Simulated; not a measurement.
input.yaml

```yaml
crystal:
  lattice:
    - [0.0, 2.0015221387, 2.0015221387]
    - [2.0015221387, 0.0, 2.0015221387]
    - [2.0015221387, 2.0015221387, 0.0]
  atoms:
    - { symbol: Mo, position: [0.0, 0.0, 0.0] }
hamiltonian:
  xc: pbe
  pseudopotentials:
    kind: paw_fr
    paw:
      Mo: "pseudopotentials/Mo.paw"
basis:
  ecutwfc: 420
  fft_grid_basis: typed
kpoints:
  mp_grid: { grid: [13, 13, 13], shift: [0, 0, 0] }
magnetization:
  noncollinear: true
  spin_orbit: true
scf:
  occupations: { method: fermi_dirac, width: 0.1 }
output:
  write_density: true
  write_potential: true
  elf: true
  volumetric_format: npy
```

Output

```
Engine: dft, x86_64-unknown-linux-gnu
Pseudopotentials: kind: paw_fr
Pseudopotential: Mo, paw_fr, valence charge 14, recommended cutoff 420 eV (normal) 
Functional definition: PBE
  parameter kappa = 0.804
  parameter beta = 0.06672455060314922
  exchange = pbe_x(kappa = kappa, mu = beta*pi^2/3)
  correlation = pbe_c(beta = beta)
non-collinear run that drives no moment, with spin-orbit: no starting moment large enough to seed its density (crystal.atoms[].spin), no starting occupations that ask for one, no magnetisation constraint and no magnetic field, so the semilocal B_xc is pinned to zero
Crystal: 1 atoms, lattice volume = 16.037 Å³
Basis set: ecut = 420 eV, 331 PW (Γ)
Bands: 22, of which v1, the nominal top of the filled ones, is band 14 counted from 1 (13 counted from 0)
Symmetry: 48 space group operations + 48 with time reversal
Magnetic group: BNS 225.117 (UNI 1619), of the structure as read, at distance tolerance 2.5e-5 Å
k-points: 84 of 2197
Projection manifold: j_resolved (fully-relativistic pseudo-atomic orbitals)
Non-local potential: Mo, projectors of the file, l = 0: 3, l = 1: 4, l = 2: 4, l = 3: 2
PAW form: soft (Blöchl's): semilocal exchange-correlation on the pseudo side does not see the compensation charge
PAW one-centre angular grid: Mo, 590 points (default); XC on 64 Gauss nodes
Initial density: superposition of atomic densities (chi_scale 0.1, normalization cell)
Initial wavefunctions: pseudopotential atomic-orbital guess
Functional: x = pbe(κ = 0.804, μ = 0.2195149727645171), c = pbe(β = 0.06672455060314922)
SCF iter   1: F=—  HF=-4957.365122 eV  |F-HF|=—  |Δ(HF+E_count)|=         —  Δρ=9.90e-2  dr2=1.62e0  dr2_m=0.00e0 (ungated)  ethr=3.10e-3  |M|=0.00e0 ∫|m|=0.00e0 μB  |m|>n=0.0e0 m-floor=0.0e0 τ_xc=0.0e0  β_m=0.30  ⟨swp⟩=7.0  Hψ=5010  notcnv=0  defer=14
SCF iter   2: F=—  HF=-4956.897607 eV  |F-HF|=—  |Δ(HF+E_count)|=   4.68e-1  Δρ=4.94e-2  dr2=3.37e-1  dr2_m=0.00e0 (ungated)  ethr=3.10e-3  |M|=0.00e0 ∫|m|=0.00e0 μB  |m|>n=0.0e0 m-floor=0.0e0 τ_xc=0.0e0  β_m=0.42  ⟨swp⟩=2.7  Hψ=2039  notcnv=0  defer=104
SCF iter   3: F=—  HF=-4956.797226 eV  |F-HF|=—  |Δ(HF+E_count)|=   1.00e-1  Δρ=1.40e-2  dr2=1.09e-2  dr2_m=0.00e0 (ungated)  ethr=2.41e-3  |M|=0.00e0 ∫|m|=0.00e0 μB  |m|>n=0.0e0 m-floor=0.0e0 τ_xc=0.0e0  β_m=0.66  ⟨swp⟩=2.8  Hψ=1653  notcnv=0  defer=104
SCF iter   4: F=—  HF=-4956.795707 eV  |F-HF|=—  |Δ(HF+E_count)|=   1.52e-3  Δρ=1.34e-3  dr2=2.88e-4  dr2_m=0.00e0 (ungated)  ethr=7.78e-5  |M|=0.00e0 ∫|m|=0.00e0 μB  |m|>n=0.0e0 m-floor=0.0e0 τ_xc=0.0e0  β_m=0.69  ⟨swp⟩=2.0  Hψ=1541  notcnv=0  defer=102
SCF iter   5: F=—  HF=-4956.795595 eV  |F-HF|=—  |Δ(HF+E_count)|=   1.12e-4  Δρ=1.14e-4  dr2=5.32e-7  dr2_m=0.00e0 (ungated)  ethr=2.06e-6  |M|=0.00e0 ∫|m|=0.00e0 μB  |m|>n=0.0e0 m-floor=0.0e0 τ_xc=0.0e0  β_m=0.81  ⟨swp⟩=2.3  Hψ=1435  notcnv=0  defer=102
SCF iter   6: F=—  HF=-4956.795596 eV  |F-HF|=—  |Δ(HF+E_count)|=   6.67e-7  Δρ=1.09e-5  dr2=1.50e-8  dr2_m=0.00e0 (ungated)  ethr=7.14e-10  |M|=0.00e0 ∫|m|=0.00e0 μB  |m|>n=0.0e0 m-floor=0.0e0 τ_xc=0.0e0  β_m=0.84  ⟨swp⟩=6.1  Hψ=3588  notcnv=0
SCF iter   7: F=-4956.795596 eV  HF=-4956.795596 eV  |F-HF|=1.64e-11  |Δ(HF+E_count)|=   1.39e-9  Δρ=1.00e-6  dr2=8.73e-11  dr2_m=0.00e0 (ungated)  ethr=1.07e-10  |M|=0.00e0 ∫|m|=0.00e0 μB  |m|>n=0.0e0 m-floor=0.0e0 τ_xc=0.0e0  ⟨swp⟩=1.0  Hψ=2706  notcnv=0
SCF 1 converged in 7 iterations: F = -4956.795596 eV  dr2 = 8.73e-11
SCF converged after 7 iterations
Magnetization: |M| = 0.0000 μB,  M = (+0.0000, +0.0000, +0.0000) μB
Absolute magnetization: 0.0000 μB (∫|m|)
  site 0: m = (+0.0000, +0.0000, +0.0000) μB, |m| = 0.0000 μB  (R = 1.17 Å)
Free energy (F): -4956.795596 eV
Harris-Foulkes:  -4956.795596 eV  (|F-HF|=1.64e-11)
Internal energy: -4956.755247 eV  (E = F + TS)
E sigma→0 (E₀):  -4956.775421 eV
Entropy (-TS):   -0.040349 eV (-40.349 meV/atom)
Fermi energy:    20.092873 eV
--- Per-component energies (eV) ---
  E_band       = -61.464056
  E_kinetic    = 440.792732
  E_local      = -804.784978  (includes V_loc(G=0)·N_el)
  E_nonlocal   = 142.884926
  E_hartree    = 266.176275
  E_xc         = -183.242031
  E_vxc        = -228.685605  (∫ρ·V_xc dr)
  E_paw        = -3202.312790  (= ΣΔE_a)
  E_vpaw       = -144.023505  (= ΣTr[D̂ρ^β])
  E_aug_tail   = 0.000043  (compensation charges beyond the density's cutoff)
  E_ewald      = -1616.269424
  E_smearing   = -0.040349  (= −TS)
  E_closure    = 0.000000  (closes the sum)
  Σ components = -4956.795596   (vs F -4956.795596, Δ=0.00e0)
--- Band table (eV; the first three rows and the last of 84) ---
  k-point 0: bands = ["-40.6157", "-40.6157", "-15.7380", "-15.7380", "-13.1496", "-13.1496", "-13.1496", "-13.1496", "13.3528", "13.3528", "19.3206", "19.3206", "19.3206", "19.3206", "19.4583", "19.4583", "22.0484", "22.0484", "22.0484", "22.0484", "33.0770", "33.0770"]
  k-point 1: bands = ["-40.6032", "-40.6032", "-15.7670", "-15.7670", "-13.2090", "-13.2090", "-13.1600", "-13.1600", "13.5922", "13.5922", "19.1951", "19.1951", "19.4216", "19.4216", "19.5370", "19.5370", "21.9561", "21.9561", "21.9717", "21.9717", "33.5287", "33.5287"]
  k-point 2: bands = ["-40.5681", "-40.5681", "-15.8507", "-15.8507", "-13.3671", "-13.3671", "-13.1889", "-13.1889", "14.2419", "14.2419", "18.8619", "18.8619", "19.6350", "19.6350", "19.7805", "19.7805", "21.8098", "21.8098", "21.8728", "21.8728", "34.5568", "34.5568"]
  k-point 83: bands = ["-40.3201", "-40.3201", "-16.3839", "-16.3839", "-14.0534", "-14.0534", "-13.7653", "-13.7653", "16.6659", "16.6659", "17.9380", "17.9380", "18.5694", "18.5694", "21.4644", "21.4644", "24.5263", "24.5263", "29.9145", "29.9145", "31.4171", "31.4171"]
```

Launched by

```sh
dft run input.yaml --threads 1 --pin off --max-ram 3584MiB --backend cpu --events-out ev --progress --plain --runs-dir out
```

On 1 thread of Intel(R) Xeon(R) Platinum 8259CL CPU @ 2.50GHz (Skylake/Cascade Lake) (shared host) this took about 7.4 s of wall time and 7.4 s of CPU time.
